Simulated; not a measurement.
## Li2PtF6: Electric field gradients

The cell is a measured structure from the Crystallography Open Database (COD) whose atoms were relaxed with PBE, the cell held.

Space group P4_2/mnm (No. 136); a = 4.6427, c = 9.1234 Å.

| site | Wyckoff | site symmetry | x | y | z |
| --- | --- | --- | --- | --- | --- |
| Li | 4e | 2.mm | 0.5000 | 0.5000 | 0.1631 |
| Pt | 2a | m.mm | 0.0000 | 0.0000 | 0.0000 |
| F7 | 8j | ..m | 0.1944 | 0.1944 | 0.1631 |
| F15 | 4g | m.2m | 0.7020 | 0.2980 | 0.0000 |

One atom of each set is listed.

The numbers come from a DFT calculation (r2SCAN, plane waves and PAW, scalar-relativistic, 500 eV cutoff, Γ-centred 5×5×3 k-points, Fermi–Dirac smearing 0.02 eV).

C_Q = eQV_zz/h, which is 24.18 MHz for Q = 1 b and V_zz = 10²¹ V/m²; η = (V_xx − V_yy)/V_zz. ν_Q = 3|C_Q|/[2I(2I − 1)].

6Li: I = 1, Q = -0.8080 mb. Nuclear quadrupole moments: year-2017 set (Pyykkö).

```json
{"site": "Li", "atoms": "4", "first shell": "6 F at 1.99–2.04 Å", "C_Q (MHz)": "-0.001", "η": "0.68", "ν_Q (MHz)": "0.001"}
```

Pt, F have no stable isotope with a ground-state quadrupole moment in the table, so these sites are left out.

The largest force is 0.3 eV/Å, so the atoms aren't at the calculated equilibrium and relaxing them would move these values.

The run behind this (18 atoms in its input) needed 18 s of wall time on one thread of AMD EPYC 9R14 (Zen 4). Command: `dft run input.yaml --threads 1 --pin off --max-ram 2560MiB --backend cpu --events-out ev --progress --plain --runs-dir out`. The host was shared with other jobs. The program was a development build.
